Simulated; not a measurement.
Here is an unrelaxed guess for Cd₂HgS₃.

```xyz
12
Lattice="4.1024 0.0000 0.0000 -2.0512 3.5528 0.0000 0.0000 0.0000 20.0148" Properties=species:S:1:pos:R:3 pbc="T T T"
Cd    2.0512    1.1843    3.3373
Cd    2.0512    1.1843   16.6805
Cd    0.0000    2.3685    6.6731
Cd    0.0000    2.3685   13.3447
Hg    2.0512    1.1843   10.0089
Hg    0.0000    2.3685    0.0015
S     2.0512    1.1843    5.8495
S     2.0512    1.1843   12.5211
S     2.0512    1.1843   19.1927
S     0.0000    2.3685    2.5137
S     0.0000    2.3685    9.1853
S     0.0000    2.3685   15.8569
```

Method: DFT PBE, scalar-relativistic, plane waves, PAW. Settings: cutoff 420 eV, Γ-centred mesh 6×6×1 on the computed 12-atom cell, Gaussian smearing of 0.10 eV; no spin polarisation.

Energies over the elements count from the elements' standard structures at the same level, with no fitted energy shifts. The references include crystalline Hg.

Question: What does a single point on this coarse mesh give?

Answer: The pressure is 5.0 GPa (the mean over three directions, positive in compression), the largest force is 0.19 eV/Å, and the energy is −0.46 eV/atom against the elements. The shortest distance is 2.51 Å.

Question: Is it a good guess?

Answer: A fair one: relaxing gains about 0.03 eV/atom in 6 ionic steps and ends at −0.488 eV/atom on the finer mesh. The symmetry stays P6_3mc (No. 186). The volume per atom grows by 8.3 %, from 24.3 to 26.3 Å³. The shortest distance goes from 2.51 Å (Cd–S and Hg–S) to 2.57 Å (Cd–S). Conventional cell: a = 4.213 Å, c = 20.566 Å. Around Cd on its first site lie 4 S at 2.57 Å; around Hg lie 4 S at 2.59–2.60 Å; S on its first site is surrounded by 4 Cd at 2.57 Å; 3 more sites not described.

The last run used a 12×12×2 mesh (in the run's order of axes) for its 12-atom cell and Gaussian smearing of 0.02 eV. Spin–orbit coupling, which can matter for Hg, is left out. The reference form of S is held partly by dispersion forces, which this level lacks. The relaxation can't lower the symmetry of the start, and the grade says only how near the guess is to its own end. Symmetry constrained the relaxation, so the result can be a saddle point.

Wall-clock times with 12 atoms in the input, where recorded: PBE single point, 16 s; PBE cell relaxation (2 runs), 87 s to 4.7 min each. They ran on one thread of Arm Neoverse V1. Launch command: `dft run input.yaml --threads 1 --pin off --max-ram 2560MiB --backend cpu --events-out ev --progress --plain --runs-dir out`. Each time covers all that its run computed. The hosts were shared, and the program was a development build.
